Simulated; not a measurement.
PtS under changes of volume

One of the cells (18.569 Å³/atom); the others are scaled copies at fixed shape and fractional positions:

```xyz
2
Lattice="3.5288 0.0000 0.0000 -1.7644 3.0560 0.0000 0.0000 0.0000 3.4439" Properties=species:S:1:pos:R:3 pbc="T T T"
Pt    0.0000    0.0000    0.0000
S     1.7644    1.0187    1.7219
```

The cell comes from a database or a generator and needn't be the stable form of this composition.

- Program: an electronic-structure code
- Functional: PBE
- Potentials or basis: built-in PAW
- Cutoff: 420 eV (not typed: the program's choice for these potentials)
- k mesh: 9 × 9 × 8
- Occupations: fermi-dirac, width 0.05 eV
- Spin: no spin polarisation

```tsv
volume (Å³/atom)	energy over the lowest point (meV/atom)	pressure (GPa)
17.455	0.00	-5.8
17.827	16.04	-8.0
18.198	36.97	-10.0
18.569	62.13	-11.7
18.941	90.98	-13.1
19.312	123.03	-14.4
19.683	?	?
```

**Question.** What does the run at 19.683 Å³/atom give?

**Answer.** Energy over the lowest point 157.82 meV/atom; pressure -15.5 GPa.

Worked out: A Birch-Murnaghan fit of order 3 (a polynomial in V^(-2/3)) to the other rows has no minimum within the range. It gives 157.78 meV/atom at 19.683 Å³/atom, against the run's 157.82, and -dE/dV = -15.5 GPa, against -15.5.

Energies are extrapolated to zero smearing.

Timing: 7 timed runs behind this (PBE single point; inputs of 2 atoms) took 1.6 to 2.5 s of wall time each (median 2.3 s), on one thread of Intel Xeon at 2.3 GHz. Launch command: `dft run input.yaml --threads 1 --pin off --max-ram 3584MiB --backend cpu --events-out ev --progress --plain --runs-dir out`. The hosts were shared, and the program was a development build.
